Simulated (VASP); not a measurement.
SnGeTe3:

```
CELL_PARAMETERS angstrom
3.55500 2.05248 6.56667
-3.55500 2.05248 6.56667
0.00000 -4.10496 6.56667
ATOMIC_POSITIONS crystal
Sn 0.64500 0.64500 0.64500
Sn 0.35500 0.35500 0.35500
Ge 0.85400 0.85400 0.85400
Ge 0.14600 0.14600 0.14600
Te 0.95100 0.56200 0.22200
Te 0.22200 0.95100 0.56200
Te 0.56200 0.22200 0.95100
Te 0.04900 0.43800 0.77800
Te 0.77800 0.04900 0.43800
Te 0.43800 0.77800 0.04900
```

The cell was built by a generator and needn't be a form met in nature.

| Property | Result |
| --- | --- |
| Program | VASP 6.6.1 |
| Task | relaxation of cell and atoms |
| Functional | PBE |
| Potentials or basis | VASP PAW PBE potentials, release 64 (Sn_d, Ge_d, Te) |
| Cutoff | 520 eV |
| k mesh | 3 × 3 × 3 |
| Occupations | gaussian, width 0.15 eV |
| Spin | no spin polarisation |

At the start: pressure 7.7 GPa; volume 28.75 Å³/atom.

Problem. How do energy, volume and symmetry change on relaxing?

Solution. Over 11 steps the energy falls by 122.4 meV/atom and the volume is 33.04 Å³/atom (+14.9 %); space group R-3 (No. 148, to 0.05 Å).

The path:
| step | energy change (eV) | largest force (eV/Å) | pressure (GPa) | volume (Å³) |
| --- | --- | --- | --- | --- |
| 1 | 0.0000 | 0.8840 | 7.66 | 287.48 |
| 2 | -0.9292 | 0.3207 | -2.21 | 348.48 |
| 3 | -1.0326 | 0.3905 | -0.38 | 331.30 |
| 4 | -1.0993 | 0.3096 | -0.46 | 329.54 |
| 5 | -1.2065 | 0.1080 | 0.47 | 324.19 |
| 6 | -1.2079 | 0.1164 | 0.64 | 323.58 |
| 7 | -1.2222 | 0.0812 | -0.27 | 331.86 |
| 8 | -1.2247 | 0.1138 | 0.20 | 329.70 |
| 9 | -1.2237 | 0.0806 | -0.48 | 330.98 |
| 10 | -1.2245 | 0.1089 | 0.00 | 330.25 |
| 11 | -1.2243 | 0.0798 | -0.36 | 330.45 |

Final structure:
```
CELL_PARAMETERS angstrom
3.79312 2.18996 6.63006
-3.79312 2.18996 6.63006
0.00000 -4.37991 6.63006
ATOMIC_POSITIONS crystal
Sn 0.64725 0.64725 0.64725
Sn 0.35275 0.35275 0.35275
Ge 0.84751 0.84751 0.84751
Ge 0.15249 0.15249 0.15249
Te 0.95104 0.55120 0.24112
Te 0.24112 0.95104 0.55120
Te 0.55120 0.24112 0.95104
Te 0.04896 0.44880 0.75888
Te 0.75888 0.04896 0.44880
Te 0.44880 0.75888 0.04896
```

The PBE cell relaxation behind this (10 atoms in its input) took 18 min of wall time on one MPI rank of Intel Xeon Platinum 8375C (Ice Lake). Launch command: `mpirun -np 1 vasp_std > vasp.out`. The host was shared, so the time is rough.
